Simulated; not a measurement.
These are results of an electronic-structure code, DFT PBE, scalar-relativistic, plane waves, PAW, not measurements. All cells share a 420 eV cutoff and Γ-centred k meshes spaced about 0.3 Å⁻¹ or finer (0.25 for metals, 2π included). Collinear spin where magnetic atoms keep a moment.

Relaxed structures of Ba2Tl5V3O12, with energies over the first row. Coordination counts O atoms around Ba, Tl and V (those within 1.25 times the shortest such distance or 1.15 times the sum of covalent radii; a plus sign parts nearer from farther groups; the shortest distance is added where it is long for a bond; a slash parts the counts of unlike sites).

```tsv
#	form	sites	V (Å³/atom)	coordination	ΔE (meV/atom)	moments
1	P-42m	Ba 2e; V 1d, 2f; Tl 1b, 4n; O 4n, 8o	36.2	Ba 4, Tl 3 from 2.5 Å/4 from 2.7 Å, V 4	0	no moments
2	P-42m	Ba 2e; V 1d, 2f; Tl 1c, 4n; O 4n, 8o	29.9	Ba 4, Tl 1+2/8 from 4.2 Å, V 4	52	no moments
```

A further structure, relaxed alike (ferromagnetic moments up to 0.2 μB):

```cif
data_structure
_symmetry_space_group_name_H-M 'P 1'
_symmetry_Int_Tables_number 1
_cell_length_a 7.8418
_cell_length_b 7.8418
_cell_length_c 7.8418
_cell_angle_alpha 65.409
_cell_angle_beta 65.409
_cell_angle_gamma 65.409
_cell_volume 381.11
loop_
_atom_site_label
_atom_site_type_symbol
_atom_site_fract_x
_atom_site_fract_y
_atom_site_fract_z
_atom_site_occupancy
Ba1 Ba 0.50000 0.50000 0.50000 1
Ba2 Ba 0.00000 0.00000 0.00000 1
V1 V 0.50000 0.50000 0.00000 1
V2 V 0.00000 0.50000 0.50000 1
V3 V 0.50000 0.00000 0.50000 1
Tl1 Tl 0.00000 0.00000 0.50000 1
Tl2 Tl 0.50000 0.00000 0.00000 1
Tl3 Tl 0.00000 0.50000 0.00000 1
Tl4 Tl 0.74045 0.74045 0.74045 1
Tl5 Tl 0.25955 0.25955 0.25955 1
O1 O 0.71652 0.08089 0.41242 1
O2 O 0.41242 0.71652 0.08089 1
O3 O 0.08089 0.41242 0.71652 1
O4 O 0.58757 0.91911 0.28348 1
O5 O 0.91911 0.28348 0.58757 1
O6 O 0.28348 0.58757 0.91911 1
O7 O 0.28348 0.91911 0.58757 1
O8 O 0.58757 0.28348 0.91911 1
O9 O 0.91911 0.58757 0.28348 1
O10 O 0.41242 0.08089 0.71652 1
O11 O 0.08089 0.71652 0.41242 1
O12 O 0.71652 0.41242 0.08089 1
```

Question: Where does it fall in the ranking, and at what energy?

Answer: It is the highest, 644 meV/atom above row 1, with space group R-3m (No. 166) and 17.3 Å³/atom. Counting O atoms around Ba, Tl and V, this cell has Ba 12, Tl 4/6 from 2.8 Å, V 4 and row 1 has Ba 4, Tl 3 from 2.5 Å/4 from 2.7 Å, V 4. Ba on its first site is surrounded by 12 O at 3.23 Å and 6 V at 3.92 Å; around V lie 4 O at 1.82 Å, 2 Tl at 2.80 Å, 4 O at 3.90 Å, 2 Ba at 3.92 Å, 4 Tl at 3.92 Å and 4 O at 4.05 Å; Tl on a site of symmetry 2/m is surrounded by 4 O at 2.36 Å, 2 Tl at 2.98 Å, 2 Ba at 3.92 Å and 4 V at 3.92 Å; around O lie 1 V at 1.82 Å, 1 Tl at 2.36 Å, 2 O at 2.58 Å, 1 O at 2.81 Å, 1 Tl at 2.84 Å, 1 O at 3.09 Å and 2 Ba at 3.22–3.23 Å; 2 more sites not described.

These runs have no spin–orbit coupling, which can matter for Tl. In such compounds of V a zero gap at this level may well be an artefact, since no Hubbard U is applied. The magnetic state reached may not be the lowest. Cells relaxed within their symmetry can be saddle points. Some types were kept out of the candidates beforehand, so the set may lack a known form.

Run times: 3 of the runs behind this (PBE cell relaxation; inputs of 22 atoms) took 9.3 to 18 min of wall time each, on one thread of Intel Xeon Platinum 8488C (Sapphire Rapids). Launch command: `dft run input.yaml --threads 1 --pin off --max-ram 2816MiB --backend cpu --events-out ev --progress --plain --runs-dir out`. The hosts were shared, and the program was a development build.
